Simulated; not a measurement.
**Band transport in GaO**

The calculation used DFT PBEsol, scalar-relativistic, plane waves, PAW. Settings: 420 eV plane-wave cutoff, Γ-centred 12×12×2 mesh, Gaussian smearing of 0.02 eV. No spin polarisation.

The cell, relaxed at this level:
```xyz
8
Lattice="3.0595 0.0000 0.0000 -1.5297 2.6496 0.0000 0.0000 0.0000 13.4259" Properties=species:S:1:pos:R:3 pbc="T T T"
Ga    0.0000    1.7664    5.4761
Ga    0.0000    1.7664    7.9498
Ga    0.0000    0.0000    1.2369
Ga    0.0000    0.0000   12.1890
O     1.5297    0.8832    1.9665
O     1.5297    0.8832   11.4593
O     0.0000    0.0000    4.7451
O     0.0000    0.0000    8.6808
```

The cell was built by swapping an element in a database structure (itself possibly hypothetical) and relaxing; it need not be the stable form of this composition. The crystal is built of layers and no dispersion correction was added, so the binding between them is poorly described, and with it their spacing and whatever depends on it.

Constant relaxation time and rigid bands. The levels are interpolated over the whole zone and filled by a Fermi function at the stated temperature, with the chemical potential set by the electron count. The Kohn–Sham gap on the mesh is 1.27 eV and isn't corrected.

(1) Give the Seebeck coefficient (μV/K; xx, yy, zz) and the conductivity masses (m_e; principal values, sorted) at 600 K against doping (cm⁻³).

(2) At 10¹⁸ cm⁻³, which carrier is lighter?

## Answers

(1)
```
doping S              m*
n 1e18  -421 -421 -414  0.29 0.30 0.30
n 1e19  -230 -230 -222  0.30 0.31 0.31
n 1e20     -82 -82 -72  0.34 0.34 0.36
n 1e21      -29 -29 -8  0.46 0.46 1.00
p 1e18     900 900 852  2.26 8.74 8.74
p 1e19     701 701 654  2.26 8.74 8.74
p 1e20     503 503 456  2.27 8.75 8.75
p 1e21     305 305 258  2.39 8.83 8.83
```

(2) Electrons, 0.30 against 4.47 m_e (harmonic means of the principal values).

Cost: 1 run of about 48 core-minutes, on Intel Xeon Processor @ 2.70GHz (shared hosts).